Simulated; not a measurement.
Input

```yaml
crystal:
  lattice:
    - [0.0, 1.9008131534, 1.9008131534]
    - [1.9008131534, 0.0, 1.9008131534]
    - [1.9008131534, 1.9008131534, 0.0]
  atoms:
    - { symbol: V, position: [0.0, 0.0, 0.0] }
hamiltonian:
  xc: r2scan
  pseudopotentials:
    kind: paw
    paw:
      V: "pseudopotentials/V.paw"
basis:
  ecutwfc: 500
  fft_grid_basis: typed
kpoints:
  mp_grid: { grid: [23, 23, 23], shift: [0, 0, 0] }
magnetization:
  spin_polarized: false
scf:
  occupations: { method: fermi_dirac, width: 0.1 }
```

and its output:

```
Engine: dft, x86_64-unknown-linux-gnu
Pseudopotentials: kind: paw
Pseudopotential: V, paw, valence charge 13, recommended cutoff 500 eV (meta_gga) 
Functional definition: r2SCAN
  parameter k0 = 0.174
  parameter k1 = 0.065
  parameter a1 = 4.9479
  exchange = r2scan_x(k0 = k0, k1 = k1, a1 = a1)
  correlation = r2scan_c
Crystal: 1 atoms, lattice volume = 13.736 Å³
Basis set: ecut = 500 eV, 339 PW (Γ), exchange–correlation on 80×80×80 points (64 copies of the dense FFT grid, shifted against one another)
Bands: 11, of which v1, the nominal top of the filled ones, is band 7 counted from 1 (6 counted from 0)
Symmetry: 48 space group operations
Space group: Fm-3m (ITA 225), of the structure as read, at distance tolerance 2.4e-5 Å
k-points: 364 of 12167
Non-local potential: V, projectors of the file, l = 0: 3, l = 1: 2, l = 2: 3, l = 3: 1
PAW form: soft (Blöchl's): semilocal exchange-correlation on the pseudo side does not see the compensation charge
PAW frozen core: V, regenerated for the run's functional (the file was generated under x = pbe(κ = 0.804, μ = 0.2195149727645171), c = pbe(β = 0.06672455060314922))
PAW one-centre angular grid: V, 590 points (default); XC on 160 Gauss nodes
Initial density: superposition of atomic densities (neutral atoms: chi_scale 0, normalization atom), corrected by the library's trained network
Initial wavefunctions: pseudopotential atomic-orbital guess
Functional: x = r2scan, c = r2scan; τ floored in thin density (d = 2e-4 eV/Å³)
SCF iter   1: F=—  HF=-2916.826359 eV  |F-HF|=—  |Δ(HF+E_count)|=         —  Δρ=1.98e-2  dr2=4.16e-2  dr2_τ=1.86e-2  ethr=1.77e-3  ⟨swp⟩=4.2  Hψ=19888  notcnv=0
SCF iter   2: F=—  HF=-2916.849522 eV  |F-HF|=—  |Δ(HF+E_count)|=   2.32e-2  Δρ=9.24e-3  dr2=8.03e-3  dr2_τ=7.53e-4  ethr=3.20e-4  ⟨swp⟩=2.8  Hψ=10542  notcnv=0  defer=1
SCF iter   3: F=—  HF=-2916.847351 eV  |F-HF|=—  |Δ(HF+E_count)|=   2.17e-3  Δρ=2.47e-3  dr2=2.24e-4  dr2_τ=6.61e-5  ethr=6.18e-5  ⟨swp⟩=2.8  Hψ=7641  notcnv=0  defer=1
SCF iter   4: F=—  HF=-2916.847762 eV  |F-HF|=—  |Δ(HF+E_count)|=   4.11e-4  Δρ=4.16e-4  dr2=7.95e-6  dr2_τ=1.68e-6  ethr=1.72e-6  ⟨swp⟩=2.0  Hψ=6387  notcnv=0  defer=1
SCF iter   5: F=—  HF=-2916.847780 eV  |F-HF|=—  |Δ(HF+E_count)|=   1.82e-5  Δρ=6.79e-5  dr2=2.60e-7  dr2_τ=2.06e-8  ethr=6.12e-8  ⟨swp⟩=3.0  Hψ=6880  notcnv=0  defer=1
SCF iter   6: F=-2916.847780 eV  HF=-2916.847780 eV  |F-HF|=4.38e-10  |Δ(HF+E_count)|=   3.37e-7  Δρ=4.24e-6  dr2=1.02e-9  dr2_τ=1.28e-10  ethr=7.69e-10  ⟨swp⟩=2.2  Hψ=7928  notcnv=0
SCF 1 converged in 6 iterations: F = -2916.847780 eV  dr2 = 1.02e-9
SCF converged after 6 iterations
Free energy (F): -2916.847780 eV
Harris-Foulkes:  -2916.847780 eV  (|F-HF|=4.38e-10)
Internal energy: -2916.796876 eV  (E = F + TS)
E sigma→0 (E₀):  -2916.822328 eV
Entropy (-TS):   -0.050905 eV (-50.905 meV/atom)
Fermi energy:    16.434526 eV
--- Per-component energies (eV) ---
  E_band       = -164.831724
  E_kinetic    = 335.744099
  E_local      = -903.958581  (includes V_loc(G=0)·N_el)
  E_nonlocal   = -46.075376
  E_hartree    = 412.533324
  E_xc         = -126.543637
  E_vxc        = -184.181672  (∫ρ·V_xc dr)
  E_paw        = -1120.774203  (= ΣΔE_a)
  E_vpaw       = -203.740088  (= ΣTr[D̂ρ^β])
  E_aug_tail   = 0.000198  (compensation charges beyond the density's cutoff)
  E_vtau       = 12.313948  (kinetic-family band-sum trace: ∫τ·v_τ [+ j·A + Jᵃ·Aᵃ] dr)
  E_ewald      = -1467.456918
  E_core_change = -0.265781  (= ΣΔE_core)
  E_smearing   = -0.050905  (= −TS)
  E_closure    = 0.000000  (closes the sum)
  Σ components = -2916.847780   (vs F -2916.847780, Δ=0.00e0)
```

Launched by

```sh
dft run input.yaml --threads 1 --pin off --max-ram 3584MiB --backend cpu --events-out ev --progress --plain --runs-dir out
```

On 1 thread of Intel(R) Xeon(R) Platinum 8259CL CPU @ 2.50GHz (Skylake/Cascade Lake) (shared host) this took about 7 s of wall time and 7 s of CPU time.
